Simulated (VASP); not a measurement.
# ScAl₃: energy at fixed spin moment, by functional and volume against the source cell

ScAl₃, Pm-3m (no. 221), 4 atoms in the cell.

| Functional | Volume against the source cell | Cell | Moment at the minimum, by a parabola in the squared moment through the lowest point and its neighbours (muB per cell) | Energy there by the same parabola, against the smallest moment (meV/atom) | Moment left free (muB per cell) | Energy at the first moment above zero (meV/atom) |
|---|---|---|---|---|---|---|
| PBE | 1 | as given | 0.00 | 0.0 | 0.00 | 1.6 |
| LDA | 1 | as given | 0.00 | 0.0 | 0.00 | 1.7 |
| PBE | 1.03 | volume scaled by 1.03 | 0.00 | 0.0 | 0.00 | 1.3 |
| LDA | 1.06 | volume scaled by 1.06 | 0.00 | 0.0 | 0.00 | 1.0 |

Limits: Only the total moment is fixed, so points can lie on different arrangements of the site moments.

## Input of the first row

INCAR.step1:
```
ALGO = Normal ; EDIFF = 1E-7
ENCUT = 450 ; GGA = PE
ISIF = 2 ; ISMEAR = 1
ISPIN = 2 ; LASPH = True
LCHARG = False ; LMAXMIX = 4
LORBIT = 11 ; LREAL = False
LWAVE = False ; MAGMOM = 0 0 0 0
NELM = 200 ; NUPDOWN = 0.0
PREC = Accurate ; SIGMA = 0.1
```

INCAR.step2, as INCAR.step1 but for:
```
- MAGMOM = 0 0 0 0
- NUPDOWN = 0.0
+ MAGMOM = 0.13 0 0 0
+ NUPDOWN = 0.13
```

INCAR.step3 to INCAR.step9 change the same tags again: MAGMOM = 0.26 0 0 0, 0.39 0 0 0, 0.52 0 0 0, 0.65 0 0 0, 0.78 0 0 0, 0.91 0 0 0, 1.04 0 0 0; NUPDOWN = 0.26, 0.39, 0.52, 0.65, 0.78, 0.91, 1.04.

INCAR.step10, as INCAR.step9 but for:
```
- NUPDOWN = 1.04
```

KPOINTS:
```
k-points
0
Gamma
  10 10 10
```

POSCAR:
```
ScAl3
1.0
    4.0878065700      0.0000000000      0.0000000000
    0.0000000000      4.0878065700      0.0000000000
    0.0000000000      0.0000000000      4.0878065700
Sc Al
1 3
Direct
    0.0000000000      0.0000000000      0.0000000000
    0.5000000000      0.5000000000      0.0000000000
    0.0000000000      0.5000000000      0.5000000000
    0.5000000000      0.0000000000      0.5000000000
```

Commands (each step's output is kept before the next begins):
```
cat potpaw_PBE.64/Sc_sv/POTCAR potpaw_PBE.64/Al/POTCAR > POTCAR
cp INCAR.step1 INCAR
mpirun -np 4 vasp_std > vasp.out
rm WAVECAR CHG
cp INCAR.step2 INCAR
mpirun -np 4 vasp_std > vasp.out
rm WAVECAR CHG
cp INCAR.step3 INCAR
mpirun -np 4 vasp_std > vasp.out
rm WAVECAR CHG
cp INCAR.step4 INCAR
mpirun -np 4 vasp_std > vasp.out
rm WAVECAR CHG
cp INCAR.step5 INCAR
mpirun -np 4 vasp_std > vasp.out
rm WAVECAR CHG
cp INCAR.step6 INCAR
mpirun -np 4 vasp_std > vasp.out
rm WAVECAR CHG
cp INCAR.step7 INCAR
mpirun -np 4 vasp_std > vasp.out
rm WAVECAR CHG
cp INCAR.step8 INCAR
mpirun -np 4 vasp_std > vasp.out
rm WAVECAR CHG
cp INCAR.step9 INCAR
mpirun -np 4 vasp_std > vasp.out
rm WAVECAR CHG
cp INCAR.step10 INCAR
mpirun -np 4 vasp_std > vasp.out
```

VASP 6.6.1 took 218 s on 4 cores (Intel Xeon Platinum 8488C (Sapphire Rapids)), a shared host.
